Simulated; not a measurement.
Theory: DFT PBE, scalar-relativistic, plane waves, PAW. Settings: cutoff 420 eV, Γ-centred meshes spaced at most about 0.3 Å⁻¹, and about 0.25 Å⁻¹ or finer for metals (2π included), Gaussian smearing. No spin polarisation.

These are static total energies at zero pressure.

Two forms of Si₂SnSe₂ were relaxed alike.

A.

Space group P-3m1 (No. 164). a = 4.085 Å, b = 4.085 Å, c = 8.917 Å, α = 90.00°, β = 90.00°, γ = 120.00°
| atom | site | symmetry | x | y | z |
| --- | --- | --- | --- | --- | --- |
| Si | 2d | 3m. | 0.3333 | 0.6667 | 0.4619 |
| Sn | 1a | -3m. | 0.0000 | 0.0000 | 0.0000 |
| Se | 2d | 3m. | 0.3333 | 0.6667 | 0.2008 |

B.

Space group P6_3/mmc (No. 194). a = 3.483 Å, b = 3.483 Å, c = 24.803 Å, α = 90.00°, β = 90.00°, γ = 120.00°
| atom | site | symmetry | x | y | z |
| --- | --- | --- | --- | --- | --- |
| Si | 4f | 3m. | 0.6667 | 0.3333 | 0.1714 |
| Sn | 2a | -3m. | 0.0000 | 0.0000 | 0.0000 |
| Se | 4f | 3m. | 0.3333 | 0.6667 | 0.1122 |

Question: Which form is favoured at zero pressure, and by what margin per atom?

Answer: A is lower, by 0.34 eV/atom. A has space group P-3m1 (No. 164), 25.8 Å³/atom and a gap of 0.12 eV on its mesh; B has space group P6_3/mmc (No. 194), 26.1 Å³/atom and no gap. Counting Se atoms around Si and Sn (those within 1.25 times the shortest such distance or 1.15 times the sum of covalent radii; the shortest distance is added where it is long for a bond), A has Si 1, Sn 6 and B has Si 3, Sn 6 from 3.4 Å. A holds Si–Si nets (shortest 2.45 Å); in B the shortest Si–Si distance is 3.48 Å. In A, around Si lie 1 Se at 2.33 Å and 3 Si at 2.45 Å; Sn is surrounded by 6 Se at 2.96 Å; Se has 1 Si at 2.33 Å and 3 Sn at 2.96 Å. In B, Si is surrounded by 3 Se at 2.49 Å; Sn has 6 Se at 3.43 Å and 6 Sn at 3.48 Å; Se has 3 Si at 2.49 Å and 3 Sn at 3.43 Å. Both come from invented guesses.

No dispersion correction is applied, so the spacing and binding between layers, chains or molecules are poorly described (P6_3/mmc), and this can change margins and order among such cells. Kohn–Sham gaps at this level usually fall short of measured ones. Cells relaxed within their symmetry can be saddle points.
